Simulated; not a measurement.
**What DFT gives for TiAl₃**

```yaml
crystal:
  lattice:
    - [0.00000, 3.52679, 0.00000]
    - [8.04470, -1.76340, 0.00000]
    - [1.69408, 0.00000, -8.05292]
  atoms:
    - { symbol: Al, position: [0.00000, 0.00000, 0.84910] }
    - { symbol: Al, position: [0.87500, 0.75000, 0.64940] }
    - { symbol: Al, position: [0.50000, 0.00000, 0.09910] }
    - { symbol: Al, position: [0.75000, 0.50000, 0.94970] }
    - { symbol: Ti, position: [0.00000, 0.00000, 0.34910] }
    - { symbol: Al, position: [0.25000, 0.50000, 0.69970] }
    - { symbol: Al, position: [0.12500, 0.25000, 0.50000] }
    - { symbol: Ti, position: [0.37500, 0.75000, 0.89940] }
    - { symbol: Al, position: [0.25000, 0.50000, 0.19970] }
    - { symbol: Al, position: [0.62500, 0.25000, 0.75000] }
    - { symbol: Al, position: [0.50000, 0.00000, 0.59910] }
    - { symbol: Ti, position: [0.75000, 0.50000, 0.44970] }
    - { symbol: Al, position: [0.62500, 0.25000, 0.27500] }
    - { symbol: Al, position: [0.37500, 0.75000, 0.39940] }
    - { symbol: Ti, position: [0.12500, 0.25000, 0.00000] }
    - { symbol: Al, position: [0.87500, 0.75000, 0.14940] }
```

Level: r2SCAN, no spin polarisation; 500 eV; 5×5×3 Γ-centred mesh; fermi-dirac occupations (width 0.0192 eV); the program, fixed geometry.

Electronic structure: It is a metal, with about 8.8 states/eV a cell as the mean within 0.25 eV of the Fermi level, mostly Ti d (62 %) and Al p (29 %).
Stress: The pressure is 15.3 GPa (compression positive), so with the atoms held at these fractions the cell would first expand; the forces are large, so a full relaxation may end otherwise. The principal stresses 7.5, 18.1, 20.3 GPa differ, so its shape would change too.
Formation energy: -0.20 eV an atom against the elements' usual phases (free molecules for gases, crystals otherwise, with no correction for O₂ or N₂), so it is bound against them; other compounds may still compete. Relaxing would lower it.
Forces: The largest is on Ti15: 2.09 eV/Å, components (1.51, 0.00, -1.44). It makes 165° with the line to a nearest neighbour, Al1 at 2.57 Å, pointing away from it.
Charges: Bader charges in e: Ti +0.79 to +0.82, Al -0.48 to -0.12. In the mean Ti gives up most and Al takes most.

Origin: a known structure type with other elements, at an estimated volume, so it need not be a known compound. Caveats: the k mesh is coarse if the cell is a metal; atoms or cell far from equilibrium.

Timing: the run behind this (16 atoms in its input) took 5.3 min (wall time) on one thread (processor not recorded). The program was a development build.
